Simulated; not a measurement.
Surface calculation: diamond Sn (111), 6 layers

The slab is cut from the diamond crystal, which needn't be the stable phase, as relaxed on PAW files (36.86 Å³/atom), with 16 Å of vacuum and a dipole correction:

```xyz
6
Lattice="4.7065 0.0000 0.0000 -2.3532 4.0759 0.0000 0.0000 0.0000 24.6463" Properties=species:S:1:pos:R:3 pbc="T T T"
Sn    0.0000    0.0000    8.0000
Sn    0.0000    2.7173    8.9607
Sn    0.0000    2.7173   11.8428
Sn    2.3532    1.3586   12.8035
Sn    2.3532    1.3586   15.6856
Sn    0.0000    0.0000   16.6463
```

Level of theory: DFT with PBE, scalar-relativistic, in the program; a Γ-centred 6×6×1 k mesh, Fermi–Dirac smearing of 0.02 eV, no spin polarisation. LAPW: all electrons, basis error target 1 meV/atom; PAW: frozen-core files, cutoff 420 eV.

The bulk energy comes from a cell in the slab's orientation on a 6×6×3 mesh. The surface energy is (E(slab) − N·E(bulk))/2A at zero smearing, the mean of both faces; thin slabs carry quantum-size effects.

Spin–orbit coupling is left out, which matters for the heavy atoms. Real surfaces of this kind reconstruct, which a 1×1 cell forbids.

Q: As cut, the LAPW slab lies 1.461 eV above 6 atoms of bulk. What surface energy is that?

A: Over two faces of 19.18 Å² it is 38.1 meV/Å², and times 16.02 J/m² per eV/Å² that gives γ = 0.610 J/m².

```csv
method,γ as cut (J/m²),γ relaxed (J/m²),Φ as cut (eV),Φ relaxed (eV)
LAPW,0.610,0.603,4.27,4.26
```

Q: How do the spacings between the planes relax?

A: From the bottom face up: d12 -1.8 % of 0.961 Å, d23 +2.6 % of 2.882 Å, d34 -1.2 % of 0.961 Å, d45 +2.6 % of 2.882 Å, d56 -1.8 % of 0.961 Å.

Q: What changes if the images along the normal are cut off in place of the dipole correction?

A: LAPW then gives: no gap, work function 4.26 eV; PAW: no gap, work function 4.26 eV.

Q: A 3d core hole is made on one atom of each kind in every 1×1 cell (PAW hole dataset, neutral cell, valence without spin). What does it cost by layer?

A: layer 1 484.07 eV, layer 2 484.28 eV, layer 3 484.48 eV. Shifts between layers mean more than the absolute values, and a whole layer of holes screens otherwise than one hole.

Time and hardware: 9 timed runs behind this (inputs of 6 atoms) took 5.7 s to 1.8 min of wall time each (median 30 s), on 2 threads of AMD EPYC 7B13 (Zen 3). Launch command: `dft run input.yaml --threads 2 --pin off --max-ram 4096MiB --backend cpu --events-out ev --progress --plain --runs-dir out`. The hosts were shared, and the program was a development build.
